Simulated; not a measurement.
Structure: Hf3SiO8 on the sites of tetragonal HfO2 (relaxed group Pmm2) (no longer in that coordination), at its r2SCAN minimum. Space group Pmm2 (No. 25), orthorhombic; conventional cell a = 3.392 Å, b = 7.130 Å, c = 5.384 Å, 10.85 Å³ an atom. Around Hf lie 7 O at 1.90–2.44 Å; around Hf lie 8 O at 2.00–2.30 Å; around O lie 4 Hf at 2.10–2.30 Å; around O lie 1 Si at 1.70 Å and 3 Hf at 2.27–2.44 Å; around O lie 3 Hf at 2.00–2.30 Å; around O lie 4 Hf at 2.00–2.32 Å; around Si lie 4 O at 1.70–1.81 Å; around O lie 2 Hf at 1.90 Å (further sites aren't listed).

4 runs of a plane-wave code on this cell differ in the functional (and in the settings that go with it). Levels are in eV from each run's valence top; v1 is the last filled band, c1 the first empty one.

Run A, mean stress -0.2 GPa (compression positive):

| point | v2 | v1 | c1 | c2 |
| --- | --- | --- | --- | --- |
| Γ | -0.48 | 0.00 | 4.59 | 6.18 |
| X | -0.65 | -0.17 | 6.50 | 6.70 |
| S | -0.50 | -0.17 | 6.41 | 6.61 |
| Y | -0.89 | -0.01 | 5.36 | 5.65 |
| Z | -0.68 | -0.45 | 5.11 | 6.08 |
| U | -0.52 | -0.37 | 6.32 | 6.82 |

Run B, mean stress -0.2 GPa (compression positive):

| point | v2 | v1 | c1 | c2 |
| --- | --- | --- | --- | --- |
| Γ | -0.48 | 0.00 | 5.34 | 6.95 |
| X | -0.66 | -0.17 | 7.27 | 7.47 |
| S | -0.50 | -0.17 | 7.18 | 7.38 |
| Y | -0.90 | -0.01 | 6.13 | 6.41 |
| Z | -0.68 | -0.45 | 5.87 | 6.85 |
| U | -0.51 | -0.38 | 7.09 | 7.59 |

Run C, mean stress +6.2 GPa (compression positive):

| point | v2 | v1 | c1 | c2 |
| --- | --- | --- | --- | --- |
| Γ | -0.44 | 0.00 | 2.97 | 4.47 |
| X | -0.67 | -0.14 | 4.77 | 4.98 |
| S | -0.52 | -0.15 | 4.69 | 4.93 |
| Y | -0.81 | -0.01 | 3.66 | 4.00 |
| Z | -0.67 | -0.40 | 3.43 | 4.39 |
| U | -0.55 | -0.30 | 4.61 | 5.05 |

Run D, mean stress 0.0 GPa (compression positive):

| point | v2 | v1 | c1 | c2 |
| --- | --- | --- | --- | --- |
| Γ | -0.45 | 0.00 | 3.61 | 5.01 |
| X | -0.68 | -0.14 | 5.26 | 5.49 |
| S | -0.52 | -0.15 | 5.18 | 5.48 |
| Y | -0.83 | -0.01 | 4.38 | 4.50 |
| Z | -0.68 | -0.42 | 4.07 | 4.95 |
| U | -0.54 | -0.32 | 5.09 | 5.55 |

Problem. Match the runs to PBE, r2SCAN, HSE06, PBE0.

Solution. A is HSE06, B is PBE0, C is PBE, D is r2SCAN. In order of the gap: PBE 2.97, r2SCAN 3.61, HSE06 4.59, PBE0 5.34 eV.

Note: simulated data, non-magnetic, for a generated structure that need not be the stable one.

No spin-orbit coupling is included; it can move band edges with weight on the heavy atoms by tenths of an eV.

The program warns that its thresholds are loose for a hybrid's stress.

The meshes of the hybrids are coarse, so their gaps aren't converged to the digits shown.

Wall times with 12 atoms in the input: r2SCAN single point, 7.2 s; PBE band structure, 7.9 s; r2SCAN relaxation, 36 s; PBE relaxation, 43 s; HSE06 single point, 47 s; PBE0 single point, 99 s. They ran on one NVIDIA H100 GPU, with 2 threads of AMD EPYC 7R13 (Zen 3). The times give a sense of scale, and aren't a controlled comparison. The hosts were shared, so the times are rough. The program was a development build.
